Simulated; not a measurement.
A relaxed cell of Al3In2Sb5 is given with its symmetry left out. The cell was found from a structure generator's guess, not taken from experiment.

Theory: DFT PBE, scalar-relativistic, plane waves, PAW. Cutoff 420 eV, Γ-centred mesh, Gaussian smearing, no spin polarisation.

```
Al In Sb
1.0
     2.25645    1.30276   18.46425
    -2.25645    1.30276   18.46425
     0.00000   -2.60552   18.46425
Al In Sb
3 2 5
Direct
  0.99999 0.99999 0.99999
  0.39737 0.39737 0.39737
  0.60251 0.60251 0.60251
  0.79830 0.79830 0.79830
  0.20220 0.20220 0.20220
  0.04875 0.04875 0.04875
  0.44586 0.44586 0.44586
  0.84976 0.84976 0.84976
  0.25396 0.25396 0.25396
  0.65130 0.65130 0.65130
```

Formation energies are uncorrected and refer to the elements' standard structures at the same level.

Problem. Find its symmetry and describe it.

Solution. R3m (No. 160), with Al and In ordered on zinc blende sites. Conventional cell: a = 4.513 Å, c = 55.393 Å. Around Al on its first site lie 4 Sb at 2.70–2.74 Å; Al on its second site is surrounded by 4 Sb at 2.69–2.74 Å; around In on its first site lie 4 Sb at 2.81–2.85 Å; Sb on its first site is surrounded by 4 Al at 2.70–2.74 Å; 6 more sites not described.

Problem. How far does it lie from the elements in energy?

Solution. −0.136 eV/atom. It lies below the elements, which doesn't yet make it stable against other compounds or structures.

Problem. Is it a metal?

Solution. No, the gap on the 12×12×12 mesh is 0.25 eV.

The last run used a 12×12×12 mesh for its 10-atom cell and Gaussian smearing of 0.01 eV. These runs have no spin–orbit coupling, which can matter for Sb. Kohn–Sham gaps at this level usually fall short of measured ones. The missing spin–orbit coupling can work the other way here. Small gaps are read on the mesh alone, and bands can cross between its points. A structure relaxed within its symmetry needn't be a true minimum.

Wall times with 10 atoms in the input, where recorded: PBE single point, 13 s; PBE cell relaxation (2 runs), 1.8 to 12 min each. They ran on 4 threads of Arm Neoverse V1. Launch command: `dft run input.yaml --threads 4 --pin off --max-ram 8192MiB --backend cpu --events-out ev --progress --plain --runs-dir out`. The times give a sense of scale, and aren't a controlled comparison. The hosts were shared, and the program was a development build.
